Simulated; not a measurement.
# Structure optimisation: aluminium, dhcp

Level of theory: DFT, revPBE, plane waves (420 eV) with PAW, scalar-relativistic. (PAW data from PBE, frozen cores regenerated.)

k-point mesh 13×13×4, Fermi-Dirac smearing 0.1 eV, no spin polarisation. Cell and atoms relax.

Starting structure:

```yaml
crystal:
  lattice:
    - [2.863481482, 0.0, 0.0]
    - [-1.431740741, 2.4798477067, 0.0]
    - [0.0, 0.0, 9.3521305203]
  atoms:
    - { symbol: Al, position: [0.0, 0.0, 0.0] }
    - { symbol: Al, position: [0.0, 0.0, 0.5] }
    - { symbol: Al, position: [0.3333333333, 0.6666666667, 0.25] }
    - { symbol: Al, position: [0.6666666667, 0.3333333333, 0.75] }
hamiltonian:
  xc: revpbe
  pseudopotentials:
    kind: paw
    paw:
      Al: "pseudopotentials/Al.paw"
basis:
  ecutwfc: 420
  fft_grid_basis: typed
kpoints:
  mp_grid: { grid: [13, 13, 4], shift: [0, 0, 0] }
magnetization:
  spin_polarized: false
scf:
  occupations: { method: fermi_dirac, width: 0.1 }
relax:
  max_steps: 60
  f_tol: 0.01
  cell: {}
output:
  write_density: true
  write_potential: true
  elf: true
  volumetric_format: npy
```

**Question.** What cell does the relaxation end in?

**Answer.** P6_3/mmc with a = 2.859 Å, c = 9.489 Å (c/a = 3.319); 16.80 Å³ per atom against 16.60 at the start (1.2 %).

**Question.** How much energy does the relaxation gain?

**Answer.** 0.9 meV per atom.

Path of the relaxation (the plane waves are chosen anew near the end, which can shift the energy a little):

```
step  E − E(final) (meV/atom)  V (Å³/atom)  P (GPa)  max force (eV/Å)
   0                     0.88       16.602     0.85             0.000
   1                     0.36       16.838    -0.23             0.000
   2                     0.22       16.807    -0.08             0.000
   3                     0.11       16.801     0.00             0.000
   4                     0.09       16.797     0.00             0.000
   5                     0.00       16.797     0.01             0.000
```

Cost: the revPBE relaxation behind this (4 atoms in its input) took 9.3 s (wall time) on 2 threads of Arm Neoverse V1. Launch command: `dft run input.yaml --threads 2 --pin off --max-ram 5120MiB --backend cpu --events-out ev --progress --plain --runs-dir out`. The host was shared, and the program was a development build.
